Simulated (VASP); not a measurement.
# AlAs in VASP: one cell, several levels of theory

What does VASP give for zincblende AlAs, under -2.0 % strain along z alone, the cell held fixed? Runs: PBE, r2SCAN. The results are then set beside those of the unnamed code for the same cell.

Program: VASP 6.6.1. PAW datasets, plane waves. No spin polarisation and no zero-point or thermal motion.

### 1 Starting point

The cell comes from an earlier relaxation with r2SCAN in another program, then strained, with the atoms relaxed again.

The symmetry is I-4m2 (No. 119, tetragonal); a = 4.015 Å, c = 5.564 Å in the conventional setting, 22.42 Å³ an atom. Al has 4 As at 2.44 Å; As has 4 Al at 2.44 Å.

As a file:

```
CELL_PARAMETERS angstrom
0.00000 2.83892 2.78215
2.83892 0.00000 2.78215
2.83892 2.83892 0.00000
ATOMIC_POSITIONS crystal
Al 0.00000 0.00000 0.00000
As 0.25000 0.25000 0.25000
```

### 2 PBE at this geometry

Input file INCAR:

```
ENCUT = 520.000000
SIGMA = 0.020000
EDIFF = 1.00e-07
GGA = PE
PREC = Accurate
IBRION = -1
ISIF = 2
ISMEAR = -1
NBANDS = 11
NELM = 120
NSW = 0
LASPH = .TRUE.
LCHARG = .FALSE.
LWAVE = .FALSE.
LREAL = .FALSE.
```

Input file KPOINTS:

```
KPOINTS created by Atomic Simulation Environment
0
Gamma
8 8 8
0 0 0
```

Input file KPOINTS_OPT:

```
special points
6
Reciprocal
0.0000000000 0.0000000000 0.0000000000 1
-0.5000000000 -0.5000000000 0.0000000000 1
-0.3750000000 -0.3750000000 0.2500000000 1
-0.3750000000 0.0000000000 0.3750000000 1
0.0000000000 0.0000000000 0.5000000000 1
-0.5000000000 -0.2500000000 0.2500000000 1
```

Input file POSCAR:

```
Al As
 1.0000000000000000
     0.0000000000000000    2.8389246376999999    2.7821461449000000
     2.8389246376999999    0.0000000000000000    2.7821461449000000
     2.8389246376999999    2.8389246376999999    0.0000000000000000
 Al  As
   1   1
Cartesian
  0.0000000000000000  0.0000000000000000  0.0000000000000000
  1.4194623188500000  1.4194623188500000  1.3910730724500000
```

The run uses the recommended PBE PAW datasets (8 valence electrons a neutral cell).

Launch:

```console
$ mpirun -np 1 vasp_std
```

Standard output, without the iteration lines:

```text
POSCAR found type information on POSCAR AlAs
 POSCAR found :  2 types and       2 ions
 LDA part: xc-table for (Slater+PW92), standard interpolation
 POSCAR, INCAR and KPOINTS ok, starting setup
 FFT: planning ... GRIDC
 FFT: planning ... GRID_SOFT
 FFT: planning ... GRID
 WAVECAR not read
 entering main loop
 Start KPOINTS_OPT (optional k-point list driver)
k-point batch [1-6\6]
```

OSZICAR:

```text
N       E                     dE             d eps       ncg     rms          rms(c)
DAV:   1     0.144140836285E+02    0.14414E+02   -0.30433E+03  1298   0.546E+02
DAV:   2    -0.855948306018E+01   -0.22974E+02   -0.21822E+02  1669   0.888E+01
DAV:   3    -0.957855020498E+01   -0.10191E+01   -0.10169E+01  1658   0.183E+01
DAV:   4    -0.958694673504E+01   -0.83965E-02   -0.83959E-02  1539   0.194E+00
DAV:   5    -0.958709740234E+01   -0.15067E-03   -0.15067E-03  1610   0.253E-01    0.326E+00
DAV:   6    -0.939510859529E+01    0.19199E+00   -0.33091E-01  1442   0.209E+00    0.189E+00
DAV:   7    -0.936049060902E+01    0.34618E-01   -0.17078E-01  1499   0.163E+00    0.683E-01
DAV:   8    -0.936105095492E+01   -0.56035E-03   -0.11211E-02  1457   0.499E-01    0.107E-01
DAV:   9    -0.936116537904E+01   -0.11442E-03   -0.40259E-04  1568   0.116E-01    0.593E-02
DAV:  10    -0.936129004880E+01   -0.12467E-03   -0.16434E-04  1431   0.690E-02    0.676E-03
DAV:  11    -0.936129389502E+01   -0.38462E-05   -0.18801E-05  1565   0.190E-02    0.592E-03
DAV:  12    -0.936129373195E+01    0.16306E-06   -0.20445E-06  1518   0.680E-03    0.165E-03
DAV:  13    -0.936129390692E+01   -0.17497E-06   -0.15626E-07  1562   0.212E-03    0.155E-03
DAV:  14    -0.936129390399E+01    0.29319E-08   -0.33670E-08   821   0.790E-04
   1 F= -.93612939E+01 E0= -.93612939E+01  d E =-.498911E-12
       N       E                     dE             ncg
DAV:   1     0.508197034752E+03   -0.13663E+04      132
DAV:   2     0.373142586802E+03   -0.13505E+03      182
DAV:   3     0.368868743766E+03   -0.42738E+01      176
DAV:   4     0.368842555404E+03   -0.26188E-01      153
DAV:   5     0.368842017985E+03   -0.53742E-03      175
DAV:   6     0.368842001941E+03   -0.16044E-04      161
DAV:   7     0.368842001450E+03   -0.49102E-06      173
DAV:   8     0.368842001433E+03   -0.16238E-07      123
```

The lines after F= are the extra pass for the points of KPOINTS_OPT, at fixed density; their E is not a total energy.

Parts of OUTCAR:

```text
k-points           NKPTS =     59   k-points in BZ     NKDIM =     59   number of bands    NBANDS=     11

   NELECT =       8.0000    total number of electrons

   dimension x,y,z NGX =    30 NGY =   30 NGZ =   30
   dimension x,y,z NGXF=    60 NGYF=   60 NGZF=   60

  energy-cutoff  :      520.00
  volume of cell :       44.85
      direct lattice vectors                 reciprocal lattice vectors
     0.000000000  2.838924638  2.782146145    -0.176123027  0.176123027  0.179717374
     2.838924638  0.000000000  2.782146145     0.176123027 -0.176123027  0.179717374
     2.838924638  2.838924638  0.000000000     0.176123027  0.176123027 -0.179717374

 k-points in reciprocal lattice and weights: KPOINTS created by Atomic Simulation Env
   0.00000000  0.00000000  0.00000000       0.002
   0.12500000  0.00000000  0.00000000       0.016
   0.25000000  0.00000000  0.00000000       0.016
   0.37500000 -0.00000000  0.00000000       0.016
   0.50000000  0.00000000  0.00000000       0.008
   0.12500000  0.12500000  0.00000000       0.004
   0.25000000  0.12500000  0.00000000       0.016
   0.37500000  0.12500000  0.00000000       0.016
[... 51 more k-points ...]

 E-fermi :   4.4906

 k-point     1 :       0.0000    0.0000    0.0000
  band No.  band energies     occupation
      1      -7.9422      2.00000
      2       3.9537      2.00000
      3       3.9537      2.00000
      4       4.0501      2.00000
      5       6.1329      0.00000
      6       8.2723      0.00000
      7       8.3042      0.00000
      8       8.3042      0.00000
      9      12.8347      0.00000
     10      12.9166      0.00000
     11      13.1957      0.00000

 k-point     2 :       0.1250    0.0000    0.0000
  band No.  band energies     occupation
      1      -7.7870      2.00000
      2       2.5579      2.00000
      3       3.7812      2.00000
      4       3.8650      2.00000
      5       6.8547      0.00000
      6       8.5562      0.00000
      7       8.5836      0.00000
      8       8.7367      0.00000
      9      12.2725      0.00000
     10      12.5380      0.00000
     11      13.6386      0.00000

 k-point     3 :       0.2500    0.0000    0.0000
  band No.  band energies     occupation
      1      -7.3555      2.00000
      2       0.5801      2.00000
      3       3.4414      2.00000
      4       3.5617      2.00000
      5       6.6468      0.00000
      6       8.8787      0.00000
      7       8.9554      0.00000
      8      10.5092      0.00000
      9      12.2739      0.00000
     10      12.3413      0.00000
     11      13.4363      0.00000

 k-point     4 :       0.3750   -0.0000    0.0000
  band No.  band energies     occupation
      1      -6.7954      2.00000
      2      -0.9895      2.00000
      3       3.1701      2.00000
      4       3.3206      2.00000
      5       6.2939      0.00000
      6       8.7180      0.00000
      7       8.8774      0.00000
      8      11.7410      0.00000
      9      13.5199      0.00000
     10      13.6796      0.00000
     11      13.8653      0.00000

 k-point     5 :       0.5000    0.0000    0.0000
  band No.  band energies     occupation
      1      -6.4946      2.00000
      2      -1.6362      2.00000
      3       3.0713      2.00000
      4       3.2333      2.00000
      5       6.1619      0.00000
      6       8.5914      0.00000
      7       8.7672      0.00000
      8      11.7608      0.00000
      9      15.1979      0.00000
     10      15.5719      0.00000
     11      15.6932      0.00000

 k-point     6 :       0.1250    0.1250    0.0000
  band No.  band energies     occupation
      1      -7.7299      2.00000
      2       2.6633      2.00000
      3       3.4342      2.00000
      4       3.4342      2.00000
      5       7.5314      0.00000
      6       7.6243      0.00000
      7       9.1248      0.00000
      8       9.1248      0.00000
      9      11.5876      0.00000
     10      13.1184      0.00000
     11      14.0678      0.00000

 k-point     7 :       0.2500    0.1250    0.0000
  band No.  band energies     occupation
      1      -7.3838      2.00000
      2       1.1072      2.00000
      3       3.0306      2.00000
      4       3.1426      2.00000
      5       7.3116      0.00000
      6       8.1700      0.00000
      7       9.7079      0.00000
      8       9.7222      0.00000
      9      11.6962      0.00000
     10      13.2553      0.00000
     11      14.6783      0.00000

 k-point     8 :       0.3750    0.1250    0.0000
  band No.  band energies     occupation
      1      -6.8505      2.00000
      2      -0.5028      2.00000
      3       2.7108      2.00000
      4       2.7923      2.00000
      5       7.0221      0.00000
      6       8.6554      0.00000
      7       9.6015      0.00000
      8      10.1527      0.00000
      9      13.2257      0.00000
     10      14.4107      0.00000
     11      14.5822      0.00000

 k-point     9 :       0.5000    0.1250    0.0000
  band No.  band energies     occupation
      1      -6.4271      2.00000
      2      -1.4483      2.00000
      3       2.3478      2.00000
      4       2.7944      2.00000
      5       6.8746      0.00000
      6       8.5759      0.00000
      7       9.2478      0.00000
      8      11.7535      0.00000
      9      13.4633      0.00000
     10      15.5292      0.00000
     11      15.8134      0.00000

 k-point    10 :      -0.3750    0.1250    0.0000
  band No.  band energies     occupation
      1      -6.5413      2.00000
      2      -1.2195      2.00000
      3       2.2047      2.00000
      4       3.0290      2.00000
      5       6.9909      0.00000
      6       8.6822      0.00000
      7       9.0724      0.00000
      8      12.0606      0.00000
      9      13.1922      0.00000
     10      13.9456      0.00000
     11      15.4251      0.00000

 k-point    11 :      -0.2500    0.1250    0.0000
  band No.  band energies     occupation
      1      -7.0581      2.00000
      2       0.0105      2.00000
      3       2.3664      2.00000
      4       3.4164      2.00000
      5       7.3210      0.00000
      6       8.9499      0.00000
      7       9.0189      0.00000
      8      10.5425      0.00000
      9      11.5833      0.00000
     10      13.8226      0.00000
     11      15.0273      0.00000

 k-point    12 :      -0.1250    0.1250    0.0000
  band No.  band energies     occupation
      1      -7.5426      2.00000
      2       1.5391      2.00000
      3       2.9728      2.00000
      4       3.7648      2.00000
      5       7.4780      0.00000
      6       8.5274      0.00000
      7       8.6921      0.00000
      8       9.7473      0.00000
      9      11.3814      0.00000
     10      12.6593      0.00000
     11      14.7254      0.00000

 k-point    13 :       0.2500    0.2500    0.0000
  band No.  band energies     occupation
      1      -7.1347      2.00000
      2       0.8295      2.00000
      3       2.5578      2.00000
      4       2.5578      2.00000
      5       6.5038      0.00000
      6       7.7844      0.00000
      7      10.8698      0.00000
      8      10.8698      0.00000
      9      11.6386      0.00000
     10      13.9679      0.00000
     11      16.4374      0.00000

 k-point    14 :       0.3750    0.2500    0.0000
  band No.  band energies     occupation
      1      -6.6802      2.00000
      2      -0.2245      2.00000
      3       1.9792      2.00000
      4       2.2734      2.00000
      5       6.4353      0.00000
      6       7.6939      0.00000
      7      10.7373      0.00000
      8      11.2633      0.00000
      9      13.7924      0.00000
     10      15.0072      0.00000
     11      16.5115      0.00000

 k-point    15 :       0.5000    0.2500    0.0000
  band No.  band energies     occupation
      1      -6.2400      2.00000
      2      -1.0776      2.00000
      3       1.2613      2.00000
      4       2.2639      2.00000
      5       6.4653      0.00000
      6       9.0563      0.00000
      7      10.4503      0.00000
      8      10.8936      0.00000
      9      14.4751      0.00000
     10      15.5059      0.00000
     11      17.0918      0.00000

 k-point    16 :      -0.3750    0.2500    0.0000
  band No.  band energies     occupation
      1      -6.1914      2.00000
      2      -1.1541      2.00000
      3       0.8649      2.00000
      4       2.5290      2.00000
      5       6.7427      0.00000
      6       9.9523      0.00000
      7      10.4791      0.00000
      8      11.4678      0.00000
      9      12.6345      0.00000
     10      13.0974      0.00000
     11      16.8734      0.00000

[... the tables of k-points 17 to 59 left out ...]

  Total        0.9289057      0.9289057      1.2173226      0.0000000     -0.0000000     -0.0000000
  in kB       33.1867353     33.1867353     43.4909202      0.0000000     -0.0000000     -0.0000000
  external PRESSURE =      36.6214636 kB  Pullay stress =       0.0000000 kB

 POSITION                                       TOTAL-FORCE (eV/Angst)
 -----------------------------------------------------------------------------------
      0.00000      0.00000      0.00000         0.000000      0.000000      0.000000
      1.41946      1.41946      1.39107        -0.000000     -0.000000     -0.000000
 -----------------------------------------------------------------------------------
    total drift:                               -0.000000     -0.000000     -0.000000

  FREE ENERGIE OF THE ION-ELECTRON SYSTEM (eV)
  ---------------------------------------------------
  free  energy   TOTEN  =        -9.3612939040 eV

  energy  without entropy=       -9.3612939040  energy(sigma->0) =       -9.36129390
```

Hardware: 1 MPI rank of Intel Xeon Platinum 8488C, shared host.

The levels at the points of KPOINTS_OPT are read from vasprun.xml.

Band energies at the special points (eV, zero at the top of v, the last band that the electrons fill by count):

| point | v−1 | v | c | c+1 |
| --- | --- | --- | --- | --- |
| Γ | -0.10 | 0.00 | 2.08 | 4.22 |
| X | -2.35 | -2.35 | 1.29 | 2.10 |
| U | -3.52 | -1.98 | 2.07 | 4.77 |
| K | -3.52 | -1.84 | 2.22 | 5.01 |
| L | -0.98 | -0.82 | 2.11 | 4.54 |
| W | -3.28 | -2.92 | 4.20 | 5.53 |

The PBE gap is 1.29 eV and indirect (Γ to X), with 2.08 eV as the least direct one. Pressure: 3.66 GPa; the forces vanish within 0.01 eV/Å.

(Continued in part 2 of 2.)

Wall time of the runs with 2 atoms in the input: PBE single point, 23 s; r2SCAN single point, 85 s. They ran on one MPI rank of Intel Xeon Platinum 8488C. Each time covers all that its run computed. The machines were shared with other jobs.
